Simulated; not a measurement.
# SiO2 at a changed volume: O-17 NMR of the central transition

Cell: a COD entry, relaxed with PBE at fixed cell and then changed (volume scaled by 0.98, ions relaxed).

```xyz
9
Lattice="4.7430 0.0000 0.0000 -2.3715 4.1075 0.0000 0.0000 0.0000 5.2690" Properties=species:S:1:pos:R:3 pbc="T T T"
Si    2.1465    0.0000    4.3908
Si   -1.0732    1.8589    0.8782
Si    1.2982    2.2486    2.6345
O     1.2034    1.2094    3.8790
O     0.4456    1.6469    1.3900
O     3.0939    0.4375    0.3663
O     0.7224    3.6700    3.1464
O     2.8171    2.4607    2.1226
O    -1.1681    2.8982    4.9027
```

Atom numbers follow the list; atoms alike are taken as one site, whose name carries the number of the first.

The numbers come from a DFT calculation (PBE, plane waves and PAW, scalar-relativistic, 420 eV cutoff, Γ-centred 7×7×6 k-points, Fermi–Dirac smearing 0.02 eV).

O-17 has I = 5/2 and Q = -25.58 mb (Pyykkö 2018); at 7.05 T its Larmor frequency is ν₀ = 40.7 MHz. Only the quadrupole interaction is simulated: positions count from each site's isotropic chemical shift, and J coupling is left out, as are shift anisotropy and dipolar coupling, which fast spinning averages.

Question: Simulate the second-order pattern (fast magic-angle spinning, Gaussian broadening 0.5 kHz) of site O (2 Si at 1.62 Å, angle 133°).

Answer: The calculation gives C_Q = -5.30 MHz and η = 0.37, so ν_Q = 0.795 MHz and the centre of gravity lies at -106 ppm (-4.33 kHz).

| offset (kHz) | height |
| --- | --- |
| -11.04 | 0 |
| -10.56 | 5 |
| -10.08 | 9 |
| -9.61 | 9 |
| -9.13 | 10 |
| -8.65 | 10 |
| -8.17 | 13 |
| -7.69 | 30 |
| -7.21 | 41 |
| -6.73 | 49 |
| -6.25 | 73 |
| -5.78 | 97 |
| -5.30 | 77 |
| -4.82 | 69 |
| -4.34 | 68 |
| -3.86 | 70 |
| -3.38 | 80 |
| -2.90 | 100 |
| -2.43 | 88 |
| -1.95 | 68 |
| -1.47 | 59 |
| -0.99 | 50 |
| -0.51 | 20 |
| -0.03 | 1 |

At O V_zz runs parallel to the line that joins its two neighbours (within 1°).

At this changed cell the PBE pressure is 8 GPa.

The relaxation (5 steps) took 8 s of wall time (28 s of CPU time) and 0.54 GiB at its peak, on 4 threads of Intel Xeon Platinum 8488C (Sapphire Rapids) (x86_64; 16 cores open to the job, memory cap 8.0 GiB, no GPU), a shared host with a load of 0.2 a core.
